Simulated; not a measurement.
Level of theory: DFT PBE, scalar-relativistic, plane waves, PAW. Settings: cutoff 420 eV, Γ-centred meshes spaced at most about 0.3 Å⁻¹, and about 0.25 Å⁻¹ or finer for metals (2π included), Gaussian smearing. Spin is collinear in cells that carry moments; the others ran without spin or lost their moments.

Each guess is relaxed in cell and atoms at zero pressure, on a coarse mesh first where it starts far from rest and then on a converged one. The steps can't lower the symmetry of the start, but it can rise. Energies are static (0 K, no zero-point motion).

Two unrelaxed guesses for Co3Si4Ni:

A. (collinear spin from parallel moments)

```cif
data_structure
_symmetry_space_group_name_H-M 'Pmm2'
_symmetry_Int_Tables_number 25
_cell_length_a 3.3772
_cell_length_b 6.2450
_cell_length_c 4.8466
_cell_angle_alpha 90.000
_cell_angle_beta 90.000
_cell_angle_gamma 90.000
_cell_volume 102.22
loop_
_atom_site_label
_atom_site_type_symbol
_atom_site_symmetry_multiplicity
_atom_site_Wyckoff_symbol
_atom_site_fract_x
_atom_site_fract_y
_atom_site_fract_z
_atom_site_occupancy
Co1 Co 2 h 0.50000 0.25000 0.65578 1
Co2 Co 1 a 0.00000 0.00000 0.34422 1
Si1 Si 2 h 0.50000 0.25000 0.15770 1
Si2 Si 1 a 0.00000 0.00000 0.84230 1
Si3 Si 1 b 0.00000 0.50000 0.84230 1
Ni1 Ni 1 b 0.00000 0.50000 0.34422 1
```

B. (collinear spin from parallel moments)

```cif
data_structure
_symmetry_space_group_name_H-M 'R3:H'
_symmetry_Int_Tables_number 146
_cell_length_a 6.6124
_cell_length_b 6.6124
_cell_length_c 8.0985
_cell_angle_alpha 90.000
_cell_angle_beta 90.000
_cell_angle_gamma 120.000
_cell_volume 306.66
loop_
_atom_site_label
_atom_site_type_symbol
_atom_site_symmetry_multiplicity
_atom_site_Wyckoff_symbol
_atom_site_fract_x
_atom_site_fract_y
_atom_site_fract_z
_atom_site_occupancy
Co1 Co 9 b 0.09333 0.68667 0.54667 1
Si1 Si 9 b 0.89533 0.29067 0.44767 1
Si2 Si 3 a 0.00000 0.00000 0.65700 1
Ni1 Ni 3 a 0.00000 0.00000 0.36000 1
```

Problem. Where do they end, and which end is lower?

Solution. B ends lower, by 139 meV/atom. A: Pmm2 at 12.8 Å³/atom → Pmm2 at 11.4 Å³/atom; B: R3 at 12.8 Å³/atom → R3 at 11.0 Å³/atom. Counting Si atoms around Co and Ni (those within 1.25 times the shortest such distance or 1.15 times the sum of covalent radii), the end of A has Co 6, Ni 6 and the end of B has Co 7, Ni 7. End of A. Conventional cell: a = 3.360 Å, b = 5.676 Å, c = 4.770 Å. Si on a site of symmetry m is surrounded by 4 Co at 2.33–2.42 Å, 2 Ni at 2.38 Å and 6 Si at 2.65–2.91 Å; around Ni lie 6 Si at 2.37–2.40 Å and 6 Co at 2.70–2.84 Å; around Co on a site of symmetry m lie 6 Si at 2.35–2.42 Å, 2 Ni at 2.70 Å and 4 Co at 2.70–2.84 Å; 3 more sites not described. End of B. Conventional cell: a = 6.279 Å, c = 7.728 Å. Around Co lie 7 Si at 2.32–2.44 Å, 2 Ni at 2.71–2.74 Å and 4 Co at 2.73–2.76 Å; around Si on a site of symmetry 1 lie 5 Co at 2.32–2.44 Å, 2 Ni at 2.35–2.44 Å and 6 Si at 2.72–2.77 Å; around Ni lie 7 Si at 2.35–2.44 Å and 6 Co at 2.71–2.74 Å; 1 more site not described.

Ends held by symmetry can be saddle points. The magnetic state reached may not be the lowest. Some structure types and database cells were kept out of the candidates from the start, so a known form may be missing.
